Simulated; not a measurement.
A relaxed cell of SnGe2Se3 is given with its symmetry left out. The cell was found from a structure generator's guess, not taken from experiment.

Method: DFT PBE, scalar-relativistic, plane waves, PAW. Cutoff 420 eV, Γ-centred mesh, Gaussian smearing, no spin polarisation.

```yaml
crystal:
  lattice:
    - [2.05929, -5.93868, 0.00000]
    - [2.05929, 5.93868, 0.00000]
    - [0.00000, 0.00000, 12.44421]
  atoms:
    - { symbol: Sn, position: [0.38249, 0.61751, 0.25000] }
    - { symbol: Sn, position: [0.61751, 0.38249, 0.75000] }
    - { symbol: Ge, position: [0.34812, 0.65188, 0.58887] }
    - { symbol: Ge, position: [0.34812, 0.65188, 0.91113] }
    - { symbol: Ge, position: [0.65188, 0.34812, 0.41113] }
    - { symbol: Ge, position: [0.65188, 0.34812, 0.08887] }
    - { symbol: Se, position: [0.15055, 0.84945, 0.25000] }
    - { symbol: Se, position: [0.13675, 0.86325, 0.57358] }
    - { symbol: Se, position: [0.13675, 0.86325, 0.92642] }
    - { symbol: Se, position: [0.86325, 0.13675, 0.42642] }
    - { symbol: Se, position: [0.84945, 0.15055, 0.75000] }
    - { symbol: Se, position: [0.86325, 0.13675, 0.07358] }
```

Energies over the elements count from the elements' standard structures at the same level, with no fitted energy shifts. The references include grey tin.

(1) What space group does it have?

(2) How far does it lie from the elements in energy?

(3) Is it a metal?

Answers

(1) Cmcm (No. 63). Conventional cell: a = 4.119 Å, b = 11.877 Å, c = 12.444 Å. Sn is surrounded by 1 Se at 2.75 Å and 4 Se at 3.02 Å; around Ge lie 1 Se at 2.52 Å and 4 Se at 2.87–2.89 Å; Se on a site of symmetry m2m has 1 Sn at 2.75 Å and 4 Ge at 2.87 Å; around Se on a site of symmetry m lie 1 Ge at 2.52 Å, 2 Ge at 2.89 Å and 2 Sn at 3.02 Å.

(2) −0.271 eV/atom. A negative formation energy is needed for stability but isn't enough: competing phases decide.

(3) No, the gap on the 10×10×4 mesh is 0.33 eV.

The last run used a 10×10×4 mesh (in the run's order of axes) for its 12-atom cell and Gaussian smearing of 0.02 eV. No dispersion correction is applied, so the spacing and binding between layers, chains or molecules are poorly described. Kohn–Sham gaps at this level usually fall short of measured ones. The reference form of Se is held partly by dispersion forces, which this level lacks. Small gaps are read on the mesh alone, and bands can cross between its points. A structure relaxed within its symmetry needn't be a true minimum.

Wall times with 12 atoms in the input, where recorded: PBE single point, 18 s; PBE cell relaxation (2 runs), 2 to 9.8 min each. They ran on one thread of AMD EPYC 7R43 (Zen 3). Launch command: `dft run input.yaml --threads 1 --pin off --max-ram 2560MiB --backend cpu --events-out ev --progress --plain --runs-dir out`. The times give a sense of scale, and aren't a controlled comparison. The hosts were shared with other jobs. The program was a development build.
